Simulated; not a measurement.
# CaAs4Rh6, a cell with a point defect

```yaml
crystal:
  lattice:
    - [7.53819, -0.01917, 0.12399]
    - [-3.78569, 6.42666, -0.15947]
    - [0.06466, -0.05869, 3.78117]
  atoms:
    - { symbol: Rh, position: [0.54432, 0.44389, 0.94057] }
    - { symbol: As, position: [0.92827, 0.44774, 0.01669] }
    - { symbol: Rh, position: [0.53486, 0.04608, 0.98254] }
    - { symbol: Ca, position: [0.99550, 0.01972, 0.98744] }
    - { symbol: As, position: [0.82208, 0.16620, 0.45788] }
    - { symbol: Rh, position: [0.39971, 0.18976, 0.49839] }
    - { symbol: As, position: [0.80483, 0.64764, 0.52153] }
    - { symbol: As, position: [0.35691, 0.65626, 0.95439] }
    - { symbol: Rh, position: [0.16122, 0.78753, 0.47593] }
    - { symbol: Rh, position: [0.58876, 0.80964, 0.51715] }
    - { symbol: Rh, position: [0.20109, 0.40598, 0.52222] }
```

Single point with r2SCAN, no spin polarisation. Cutoff 500 eV, PAW datasets, 3×3×5 (shifted by 0, 0.5, 0.5 steps) k mesh, fermi-dirac filling (width 0.1 eV).

- Stress: The pressure is 3.9 GPa (compression positive), so with the atoms held at these fractions the cell would first expand; the forces are large, so a full relaxation may end otherwise. The principal stresses -3.6, 2.9, 12.3 GPa differ, so its shape would change too.
- At the Fermi level: It is a metal, with about 9.1 states/eV a cell as the mean within 0.25 eV of the Fermi level, mostly Rh d (78 %) and As p (14 %).
- Forces: The largest is on Rh10: 3.56 eV/Å, components (1.79, -1.42, -2.74). It makes 130° with the line to a nearest neighbour, As8 at 2.24 Å.
- Formation energy: -0.07 eV an atom against the elements' usual phases (free molecules for gases, crystals otherwise, with no correction for O₂ or N₂), so it is bound against them; other compounds may still compete. Relaxing would lower it.

Origin: a cell with a point defect, so it need not be a known compound. Caveats: many states at the Fermi level without spin polarisation, so a magnetic state may lie lower; the k mesh is coarse if the cell is a metal; atoms or cell far from equilibrium.

Cost: the run behind this (11 atoms in its input) took 2.6 min of wall time on 2 threads (processor not recorded). The program was a development build.
